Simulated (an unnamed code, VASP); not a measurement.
# B63N64 (V_B): VASP beside the unnamed code

One calculation is typed for both programs; each brings its own data sets. How far apart do they land? The cell is taken from a series of runs on this material, whose earlier steps may have relaxed, scaled, displaced or heated it; both programs get it as it stands.

Calculated with the unnamed code; plane waves, with VASP 6.6.1 beside it; HSE06.

## 1. The structure

The cell holds 127 atoms: 63 B and 64 N. Cell: a = 12.182 Å, b = 12.182 Å, c = 9.832 Å, α = 126.2°, β = 126.2°, γ = 92.6°. It derives from BN (BN (P6_3mc)). Nearest the centre at fractional (0.417, 0.584, 0.500): N120 at 1.71 Å, N71 at 1.71 Å, N94 at 1.72 Å, N124 at 1.72 Å, B17 at 2.49 Å, B27 at 2.49 Å, B2 at 2.49 Å, B4 at 2.50 Å. The cell carries charge −3.

## 2. VASP: single point, HSE06

With cell and atoms fixed, the geometry can't cause a difference; cores, projectors, grids and the points listed under the comparison can.

Lines of VASP's logs that name or quote its potential files are left out.

The run reads the wave functions of an earlier VASP run, which isn't shown here.

The input, INCAR:

```
SYSTEM = B63N64
PREC = Accurate
ENCUT = 520
EDIFF = 1E-06
NELM = 100
ISMEAR = 0
SIGMA = 0.01
LREAL = Auto
ALGO = Normal
LHFCALC = .TRUE.
AEXX = 0.25
GGA = PE
HFSCREEN = 0.208
LASPH = .TRUE.
NELECT = 512
NBANDS = 344
PRECFOCK = Fast
LORBIT = 11
LWAVE = .FALSE.
LCHARG = .FALSE.
ISIF = 2
ISYM = 0
```

The input, POSCAR:

```
B63N64
1.0
   -7.6299576399      4.4051580973      8.4137571888
    7.6299576399     -4.4051580973      8.4137571888
    2.5433192133      4.4051580973     -8.4137571888
B N
63 64
Direct
    0.1679054357      0.0841515807      0.2509699298
    0.1722490907      0.3353313499      0.0096622036
[... 1 atom line left out ...]
    0.4131984990      0.3355520682      0.2512536180
[... 1 atom line left out ...]
    0.2121016605      0.2951009022      0.2497996340
[... 9 atom lines left out ...]
    0.4588043312      0.2927870997      0.5011195712
    0.1723572722      0.5852006749      0.2601177117
[... 3 atom lines left out ...]
    0.2103556768      0.5424362455      0.0039237573
[... 1 atom line left out ...]
    0.4611143554      0.5472282152      0.2600025012
    0.4591842802      0.7918334187      0.9999388477
[... 2 atom lines left out ...]
    0.4133570511      0.8262029665      0.7421195271
    0.2120945555      0.5458602545      0.5011190611
[... 1 atom line left out ...]
    0.4634214465      0.5464214281      0.7524395110
    0.4611077672      0.7880893465      0.5011188555
[... 4 atom lines left out ...]
    0.7075510853      0.0396326853      0.9983149217
[... 2 atom lines left out ...]
    0.9603653131      0.2930142973      0.0023009978
[... 9 atom lines left out ...]
    0.6637047274      0.8267878707      0.9925722343
[... 6 atom lines left out ...]
    0.6630578031      0.5854139151      0.7509729464
[... 3 atom lines left out ...]
    0.7073646066      0.5424292744      0.5011183637
    0.7022321894      0.7883462721      0.7422344756
[... 2 atom lines left out ...]
    0.0099061875      0.1770049121      0.9996169686
    0.0091668038      0.4259755643      0.2490621200
    0.2612231981      0.1759957019      0.2510671615
    0.2618464856      0.4279263247      0.0020148222
[... 1 atom line left out ...]
    0.0526324305      0.3855589608      0.0014215119
    0.3032759250      0.1335949728      0.9990714811
    0.2911876626      0.3659166171      0.2262318105
[... 3 atom lines left out ...]
    0.2617825434      0.4279557742      0.5011186180
    0.0506480446      0.1338774013      0.7461043912
[... 5 atom lines left out ...]
    0.2617731370      0.6773741707      0.2517588530
[... 1 atom line left out ...]
    0.0500841728      0.6355252356      0.2482020397
[... 5 atom lines left out ...]
    0.2612237040      0.6780327693      0.7531758468
[... 3 atom lines left out ...]
    0.2909449822      0.6406882185      0.5011196754
    0.3030024519      0.8884431695      0.7540378680
[... 1 atom line left out ...]
    0.5112474738      0.4278758605      0.2516022803
[... 7 atom lines left out ...]
    0.5112751212      0.4260476336      0.7511706211
[... 3 atom lines left out ...]
    0.5519006290      0.3854004475      0.5011195972
[... 2 atom lines left out ...]
    0.5114084074      0.6785070985      0.0026201274
[... 2 atom lines left out ...]
    0.7609491501      0.9270290482      0.0002204002
    0.5541482519      0.6363279127      0.2489062982
    0.5523305159      0.8852575325      0.0008177001
    0.8053250286      0.6356435987      0.0031694446
    0.8056631447      0.8888922888      0.2561341596
    0.5195015522      0.6856078761      0.5011178805
    0.5111317503      0.9267336235      0.7504769292
    0.7607622589      0.6773904644      0.7506316152
[... 1 atom line left out ...]
    0.5660745981      0.6408039490      0.7760054834
[... 2 atom lines left out ...]
    0.8063595139      0.8885388278      0.7533305213
```

The input, KPOINTS:

```
Automatic mesh
0
Gamma
1 1 1
0.25 0.25 0.25
```

Potentials, in the order of the species: B and N (PBE family, release 64).

Started as:

```
export OMP_NUM_THREADS=3
mpirun -np 1 vasp_std
```

Numbers of over 12 decimals in the logs are rounded to 6 here.

Log:

```text
[banner, memory and clock lines left out]
running    1 mpi-ranks, on    1 nodes
[...]
Offloading initialized ...    1 GPUs detected
[...]
LDA part: xc-table for (Slater+PW92), standard interpolation
|                                                                             |
|           W    W    AA    RRRRR   N    N  II  N    N   GGGG   !!!           |
|           W    W   A  A   R    R  NN   N  II  NN   N  G    G  !!!           |
|           W    W  A    A  R    R  N N  N  II  N N  N  G       !!!           |
|           W WW W  AAAAAA  RRRRR   N  N N  II  N  N N  G  GGG   !            |
|           WW  WW  A    A  R   R   N   NN  II  N   NN  G    G                |
|           W    W  A    A  R    R  N    N  II  N    N   GGGG   !!!           |
|                                                                             |
|     Your generating k-point grid is not commensurate with the symmetry      |
|     of the lattice. This can cause slow convergence with respect to         |
|     k-points for HF-type calculations.                                      |
[...]
|      ) and/or shift your grid to Gamma (G) (e.g. required for               |
|        hexagonal, fcc, and fcc-orthorhombic lattices).                      |
|      ) and/or set KBLOWUP = .FALSE.                                         |
|                                                                             |

 found WAVECAR, reading the header
 POSCAR, INCAR and KPOINTS ok, starting setup
[...]
reading WAVECAR
 the WAVECAR file was read successfully
 initial charge from wavefunction
 entering main loop
       N       E                     dE             d eps       ncg     rms          rms(c)
DAV:   1    -0.125864542345E+04   -0.12586E+04   -0.15142E+01   720   0.864E+00    0.365E+00
DAV:   2    -0.125872045324E+04   -0.75030E-01   -0.28553E-01   800   0.994E-01    0.237E+00
DAV:   3    -0.125868226854E+04    0.38185E-01   -0.25858E-02   816   0.319E-01    0.134E+00
DAV:   4    -0.125867284469E+04    0.94239E-02   -0.13563E-02   768   0.203E-01    0.757E-01
[...]
DAV:  10    -0.125866938430E+04    0.51578E-05   -0.32027E-06   592   0.429E-03    0.230E-02
DAV:  11    -0.125866938328E+04    0.10160E-05   -0.12051E-06   456   0.260E-03    0.134E-02
DAV:  12    -0.125866938334E+04   -0.61390E-07   -0.33752E-07   456   0.137E-03
   1 F= -.12586694E+04 E0= -.12586694E+04  d E =-.581710E-30
```

Parts of OUTCAR (step 2):

```text
  FREE ENERGIE OF THE ION-ELECTRON SYSTEM (eV)
  ---------------------------------------------------
  free  energy   TOTEN  =     -1258.6693833407 eV

  energy  without entropy=    -1258.6693833407  energy(sigma->0) =    -1258.66938334
```

The run ends at a pressure of 5.12 GPa, with forces up to 0.031 eV/Å.

## 3. The unnamed code: single point, HSE06

The unnamed code runs on its PAW soft_1 files.

The same cell, functional and mesh now go to the unnamed code.

The input, input.yaml:

```yaml
crystal:
  checkpoint: "../qm3.hrelax.run"
  host: checkpoint
total_charge: -3
basis:
  ecutwfc: 420
  xc_grid: 2
hamiltonian:
  xc: hse06
  pseudopotentials: { kind: paw, paw: { folder: soft_1 } }
kpoints:
  mp_grid: { grid: [1, 1, 1], shift: [0.25, 0.25, 0.25] }
scf:
  occupations: { method: fixed }
  max_iter: 100
output:
  forces: true
  charged_corrections:
    epsilon: [4.59, 4.59, 4.76]
    static_epsilon: [6.67, 6.67, 7.23]
    defect_position: [0.417033, 0.5837, 0.5]
  eigenvalues: true
  eigenstates: { localisation: true }
  populations: true
checkpoint:
  read: "../qm3.hrelax.run"
  write: "../qm3.hybq.run"
  compress: false
  write_wavefunctions: false
  write_every: 100000
```

Started as:

```
dft run input.yaml --threads 8 --pin off --max-ram 18841MiB --backend cpu --events-out ev --progress --plain --runs-dir out
```

Log:

```text
Warning: kpoints.mp_grid.shift: disabling space-group detection — at a shift other than 0 and half a step a hybrid functional's run that is held to the crystal's symmetry can end above its lowest state, and by default nothing tells of it, so the full k-mesh is solved, and no spatial operation symmetrises the density, except that the density of a phonon batch's undisplaced supercell is averaged over the supercell's ow [...]
crystal.checkpoint: the structure is that of <dir>, a `relax` run, at its step 3: its result, under hse06 at a charge of -3 e; 127 atoms read, 0 with a starting moment; crystal.structure_sha256 for this input is
exact exchange: scf.exx.singularity resolves to wigner_seitz, which cuts the screened interaction at the faces of the exchange supercell's Wigner-Seitz cell, so that each pair interacts once, at the shortest of its separations (the periodic images that this leaves out come, for a point-like exchange hole, to about 0.012 eV on a filled level). The cut falls within the interaction's reach, and what an exchange supercel [...]
Engine: dft, aarch64-unknown-linux-gnu
Pseudopotentials: kind: paw
Pseudopotential: B, paw, valence charge 3, recommended cutoff 420 eV (normal), soft_1/B.paw
Pseudopotential: N, paw, valence charge 5, recommended cutoff 420 eV (normal), soft_1/N.paw
Functional definition: HSE06
  parameter a = 0.25
  parameter omega = 0.11/bohr
  exchange = pbe_x - a*pbe_x_sr(omega) + a*exact_x_sr(omega)
  correlation = pbe_c
davidson cushion auto → on  (no smearing: the cushion is to keep the highest requested band from converging to the state above it; pin scf.eigensolver.cushion to override)
Crystal: 127 atoms, lattice volume = 754.123 Å³
Basis set: ecut = 420 eV, 14717 PW (Γ), exchange–correlation on 180×180×144 points (8 copies of the dense FFT grid, shifted against one another)
Bands: 383, of which v1, the nominal top of the filled ones, is band 256 counted from 1 (255 counted from 0)
Symmetry: 1 space group operations
k-points: 1
Non-local potential: B, projectors of the file, l = 0: 2, l = 1: 2, l = 2: 1
Non-local potential: N, projectors of the file, l = 0: 2, l = 1: 2, l = 2: 1
PAW form: soft (Blöchl's): semilocal exchange-correlation on the pseudo side does not see the compensation charge
PAW frozen core: B, regenerated for the run's functional, and the local potential with it (the file was generated under x = pbe(κ = 0.804, μ = 0.219515), c = pbe(β = 0.066725))
PAW frozen core: N, regenerated for the run's functional, and the local potential with it (the file was generated under x = pbe(κ = 0.804, μ = 0.219515), c = pbe(β = 0.066725))
PAW one-centre angular grid: B, 110 points (default); XC on 64 Gauss nodes
PAW one-centre angular grid: N, 110 points (default); XC on 64 Gauss nodes
Initial density: read from a saved state, or passed on in memory by an earlier SCF of this step, an earlier step, the calling program or the single point that the run made first
Stability of the state it starts from, as read at its close in the unpolarized treatment: not read, because the functional holds exact exchange (a hybrid, or Hartree-Fock), whose exchange loop this test does not read (fock_operator)
Initial wavefunctions: those read from a saved state, or passed on in memory by an earlier step or the calling program
Functional: x = pbe(κ = 0.804, μ = 0.219515) + 0.25 (exact − pbe) at short range (hse, ω = 0.207870 Å⁻¹), c = pbe(β = 0.066725); HSE06 as pw.x's `hse` composes it (authors' and Libxc's form: `xc: wpbeh`)
[...]
atom  99  B     -0.00016250     0.00223519     0.00052859
  atom 100  B     -0.00025354     0.00010475    -0.00641088
  atom 101  B     -0.00165297    -0.00019129    -0.00699950
  atom 102  B      0.00036690     0.00084748    -0.00636805
  atom 103  B     -0.00238062    -0.00211004    -0.00350163
  atom 104  N     -0.00396144     0.00014186     0.00299184
  atom 105  N     -0.00026885     0.00081324    -0.00007869
  atom 106  N      0.00122569    -0.00036082     0.00305395
  atom 107  N      0.00047222     0.00102897     0.00288814
  atom 108  N      0.00088321    -0.00006988    -0.00731877
  atom 109  N      0.00024434     0.00141723     0.00179789
  atom 110  N     -0.00214505    -0.01065602     0.00721511
  atom 111  N      0.00354127    -0.00872107     0.00752007
  atom 112  B      0.00084429     0.01287089    -0.00759225
  atom 113  B      0.00096841    -0.00048379    -0.00557466
  atom 114  B     -0.00038181     0.00023747    -0.00445543
  atom 115  B     -0.00166298     0.00206072    -0.00154857
  atom 116  B     -0.00112882     0.00047034    -0.00320577
  atom 117  B     -0.00159931     0.00053617     0.01022887
  atom 118  B     -0.00093991    -0.00111763    -0.00254916
  atom 119  B     -0.00094322     0.00078505    -0.00429973
  atom 120  N      0.00083493    -0.00028897    -0.01229082
  atom 121  N      0.00059687     0.00003890     0.00309629
  atom 122  N      0.00126461     0.00020479     0.00364223
  atom 123  N      0.00087528    -0.00062843     0.00688674
  atom 124  N      0.00034839    -0.00954955     0.00466857
  atom 125  N     -0.00148459     0.00098596    -0.00743821
  atom 126  N      0.00051335    -0.00016116     0.00411777
  atom 127  N      0.00066711    -0.00065493    -0.00665992
  max |Σ_I F_I| component: 2.57e-5 eV/Å
--- Charged-cell corrections in eV (Makov–Payne, q = -3.000 e, ε = [4.590, 4.590, 4.760] of the electrons, [6.670, 6.670, 7.230] with the ions) ---
  F (periodic)     = -34514.899303  (uncorrected; the corrections below are reported, never added to it)
  E_corr1          = +4.418314  (monopole, q²α_M/2ε̄L, of the cell on which ε is isotropic)
  F Makov-Payne    = n/a  (the rows are of the electrons' constant alone; dft place-levels tells what screens the charge)
  no potential alignment in this run, which stands beside a crystal: run the host's input off dft write-host-input, and read the two finished runs by dft place-levels (neither reads a slab, a wire or a sheet, whose cell leaves a vacuum)
--- Band table (eV) ---
  k-point 0: bands = [... 252 lower, 9.9250, 11.4886, 11.6596, 11.9010, 17.5759, 17.6240, 18.3393, 18.3890, ... 123 higher]
--- Löwdin populations: 127 sites ---
  site symbol       q [e]
     0      B      2.6860
     1      B      2.6749
     2      B      2.6935
     3      B      2.6741
     4      B      2.6796
     5      B      2.6802
     6      B      2.6831
     7      B      2.6857
     8      N      5.3183
     9      N      5.3187
    10      N      5.3195
    11      N      5.3162
    12      N      5.3162
    13      N      5.3194
    14      N      5.3224
    15      N      5.4410
    16      B      2.6801
    17      B      2.6917
    18      B      2.6837
    19      B      2.6860
    20      B      2.6864
    21      B      2.6867
    22      B      2.6855
    23      B      2.6793
[...]
119      N      5.4395
   120      N      5.3163
   121      N      5.3166
   122      N      5.3148
   123      N      5.4410
   124      N      5.3268
   125      N      5.3181
   126      N      5.3267
  spilling = 0.004184 (of n_electrons = 512.000000)
```

Wall time 1.8 min (8 threads of Arm Neoverse V2, shared host); peak memory 3.6 GiB.

## 4. Side by side

Known differences besides the potentials themselves: exact exchange at q = 0 is treated differently, which shows on coarse meshes; VASP keeps PBE cores, the unnamed code makes them for the functional; fixed occupations in the unnamed code, narrow Gaussian smearing in VASP; the cutoff is 420 eV in the unnamed code and 520 eV in VASP (PREC = Accurate, projectors in real space); VASP takes a coarser grid for exact exchange (PRECFOCK = Fast); VASP's log warns that its k mesh lacks the lattice's symmetry, so the two programs may sample other points. Total energies have different zeros and are not compared.

Both answers:

```tsv
quantity	unnamed code	VASP	difference
gap on the k mesh (eV)	5.675	5.666	+0.009
```

The largest component of a force difference here is 26 meV/Å. A gap on the mesh is an upper bound, since the band edges may lie between its points. The cell carries a charge of -3 e against a uniform background, so its pressure also hangs on how the neutralising background is counted, and in a defect's cell a gap may be the spacing between its levels.

## 5. What came out

```json
{
 "difference in gap on the k mesh (single point, HSE06)": "0.0093 eV",
 "r.m.s. force difference (single point, HSE06)": "6.6 meV/Å"
}
```

The r.m.s. force difference is 6.6 meV/Å (single point, HSE06), within the 12 meV/Å picked in this series as the mark of a large difference. How closely two codes agree says nothing of how well the functional describes the real material.

[Lines on the potential files, build, host, timing and source positions are cut from VASP's logs without a mark.]

[Logs are printed without paths, hosts, clocks, repeated set-up lines and the standing remarks that a program may print on its own settings, such as how far it seeks lower states.]

[Hosts, paths, dates, database ids (printed as entryN), source tags and the programs' standing remarks are cut or masked in the printed files.]

[VASP runs that did not converge can be left out without a line of their own.]
